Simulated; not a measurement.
Input and command of a plane-wave DFT calculation:

```yaml
crystal:
  lattice:
    - [0.0, 2.9913376443, 2.9913376443]
    - [2.9913376443, 0.0, 2.9913376443]
    - [2.9913376443, 2.9913376443, 0.0]
  atoms:
    - { symbol: In, position: [0.0, 0.0, 0.0] }
    - { symbol: O, position: [0.5, 0.5, 0.5] }
    - { symbol: O, position: [0.25, 0.25, 0.25] }
    - { symbol: O, position: [0.75, 0.75, 0.75] }
basis:
  ecutwfc: 420
kpoints:
  mp_grid: { grid: [6, 6, 6] }
hamiltonian:
  xc: pbe
scf:
  occupations: { method: gaussian, width: 0.1 }
  lower_state_search: "off"
output:
  forces: true
  stress: true
  eigenvalues: true
```

```bash
dft run input.yaml --threads 1 --pin off --max-ram 2560MiB --backend cpu --events-out ev --progress --plain --runs-dir out
```

Processor: Intel(R) Xeon(R) Platinum 8259CL CPU @ 2.50GHz (Skylake/Cascade Lake), 1 thread, on a host shared with other jobs.

Question: How long does it run, and how much memory does it take?

Answer: About 1.7 s on 1 thread of Intel(R) Xeon(R) Platinum 8259CL CPU @ 2.50GHz (Skylake/Cascade Lake), with other jobs on the host, peak memory 0.36 GiB. It solves 20 bands at 16 k points (the mesh reduced by the symmetry that the task leaves, which can be less than the crystal's) with about 1037 plane waves, in 7 SCF iterations.
